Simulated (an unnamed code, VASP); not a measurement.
Ag in VASP and in the unnamed code

```
Ag
1.0
     3.52844    0.00000    0.00000
    -1.76422    3.05572    0.00000
     0.00000    0.00000   11.52378
Ag
8
Direct
  0.00000 0.00000 0.09375
  0.00000 0.00000 0.59375
  0.00000 0.00000 0.40625
  0.00000 0.00000 0.90625
  0.33333 0.66667 0.15625
  0.66667 0.33333 0.65625
  0.33333 0.66667 0.34375
  0.66667 0.33333 0.84375
```

Alike in both runs: task relaxation of cell and atoms; functional PBE; k mesh 6 × 6 × 2; occupations gaussian, width 0.1 eV; no spin polarisation.

|  | VASP | unnamed code |
| --- | --- | --- |
| version | VASP 6.6.1 | unnamed code |
| potentials or method | VASP PAW PBE potentials, release 64 (Ag) | scalar-relativistic, plane waves, PAW |
| plane-wave cutoff (eV) | 600 | 420 |
| valence electrons in the cell | 88 | 152 |

The unnamed code gave:

```
gap on the k mesh at the Fermi level, each at its own relaxed structure (eV) : none
relaxed volume (Å³/atom)                                                     : 18.76
relaxed cell length with the largest relative difference (Å)                 : 20.813
energy change over the relaxation (meV/atom)                                 : -3466
```

Task: Estimate VASP's values.

Result: gap on the k mesh at the Fermi level, each at its own relaxed structure (eV): none; relaxed volume (Å³/atom): 18.42; relaxed cell length with the largest relative difference (Å): 19.749; energy change over the relaxation (meV/atom): -3350.

A gap of «none» marks a metal or a gap that the smearing closes. One of these differences is far larger than is usual between the two programs; its cause wasn't traced. The two sets of potentials don't hold the same shells in valence.

Caveats: the volume moved by over 15 %.
